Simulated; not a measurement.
Crystal: MgSe.

```
CELL_PARAMETERS angstrom
4.49026 0.00000 0.00000
-2.24513 3.88868 0.00000
0.00000 0.00000 2.75881
ATOMIC_POSITIONS crystal
Mg 0.00000 0.00000 0.00000
Se 0.66667 0.33333 0.50000
```

The cell was built by a generator and needn't be a form met in nature.

| Quantity | Value |
| --- | --- |
| Program | unnamed code |
| Task | relaxation of cell and atoms |
| Functional | LDA |
| Potentials or basis | built-in PAW |
| Cutoff | 420 eV (not typed: the program's choice for these potentials) |
| k mesh | 7 × 7 × 10 |
| Occupations | fermi-dirac, width 0.05 eV |
| Spin | no spin polarisation |

At the start: volume 24.09 Å³/atom.

Where does the relaxation end?

It ends after 13 steps and the volume is 20.52 Å³/atom (-14.8 %); space group P-6m2 (No. 187, to 0.05 Å).

The path:
```csv
step,energy change (eV),largest force (eV/Å),volume (Å³)
1,0.0000,0.0000,48.17
2,-0.2321,0.0000,46.39
3,-0.5675,0.0000,45.85
4,-0.9161,0.0000,44.38
5,-1.1854,0.0000,42.59
6,-1.2483,0.0000,39.27
7,-1.2653,0.0000,40.99
8,-1.2655,0.0000,40.91
9,-1.2655,0.0000,40.91
10,-1.2726,0.0000,40.91
11,-1.2729,0.0000,41.03
12,-1.2730,0.0000,41.04
13,-1.2730,0.0000,41.04
```

Final structure:
```
Mg Se
1.0
     3.72119    0.00000    0.00000
    -1.86060    3.22265    0.00000
     0.00000    0.00000    3.42261
Mg Se
1 1
Direct
  0.00000 0.00000 0.00000
  0.66667 0.33333 0.50000
```

Caveat: the plane-wave basis is chosen anew once the cell has moved, so the energies of steps on either side of that aren't comparable; the PAW data sets come from PBE, with cores solved anew for the run's functional, which leaves a small shift of forces and pressure.

Cost: the LDA cell relaxation behind this (2 atoms in its input) took 14 s of wall time on 2 threads of Intel Xeon Platinum 8488C (Sapphire Rapids), with a peak memory of 0.42 GiB. Command: `dft run input.yaml --threads 2 --pin off --max-ram 5632MiB --backend cpu --events-out ev --progress --plain --runs-dir out`. The host was shared with other jobs. The program was a development build.
